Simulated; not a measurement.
**Replacing Os in ThOs2**

Computed with an electronic-structure code (plane waves, PAW, 420 eV cutoff): PBE, scalar-relativistic, spin polarisation where moments were expected, Gaussian smearing of 0.05 eV.

ThOs2 was relaxed to zero pressure in the MgCu2-type structure.

It takes space group Fd-3m (No. 227, cubic). The conventional cell has a = 7.723 Å, b = 7.723 Å, c = 7.723 Å, α = 90.00°, β = 90.00°, γ = 90.00°. Around Th (site symmetry -43m) lie 12 Os at 3.20 Å and 4 Th at 3.34 Å. Os (site symmetry -3m) has 6 Os at 2.73 Å as nearest neighbours. Neighbours are those within 15 % of a site's shortest distance, so a longer bond may be listed from one end only.

Results for ThOs2: a (Å) 7.723, V (Å³/atom) 19.19, shortest unlike bond (Å) 3.20, gap (eV) metal, B0 (GPa) 211, E_f (eV/atom) -0.23.

**Question.** All Os is replaced by Ru and the cell relaxed again in the same space group. What comes out?

**Answer.** ThRu2: a (Å) 7.669, V (Å³/atom) 18.79, shortest unlike bond (Å) 3.18, gap (eV) metal, B0 (GPa) 173, E_f (eV/atom) -0.29.

The volume changes by −2.1 %, or −0.7 % in mean length, and the shortest unlike bond by -0.02 Å. The bulk modulus goes from 211.4 to 172.7 GPa. The formation energy moves by -0.06 eV/atom, so ThRu2 is the more strongly bound against its own elements. Os has 32 electrons more than Ru, yet its cell differs by only +2.2 % in volume: the lanthanide contraction and relativistic effects offset the extra shell.

Spin–orbit coupling is left out, which matters for the heaviest elements here. E_f is the formation energy from the elements run alike, at 0 K, without zero-point energy; it is good to about 0.01 eV/atom as a calculation.

All runs used the PAW datasets of the set soft_2.

Time and hardware: 16 of the runs behind this (PBE single point; inputs of 6 atoms) took 2 to 27 s of wall time each (median 3.2 s), on 4 threads of Arm Neoverse V1 or Arm Neoverse V2. Launch command: `dft run input.yaml --threads 4 --pin off --max-ram 8192MiB --backend cpu --events-out ev --progress --plain --runs-dir out`. The hosts were shared, so the times are rough. The program was a development build.
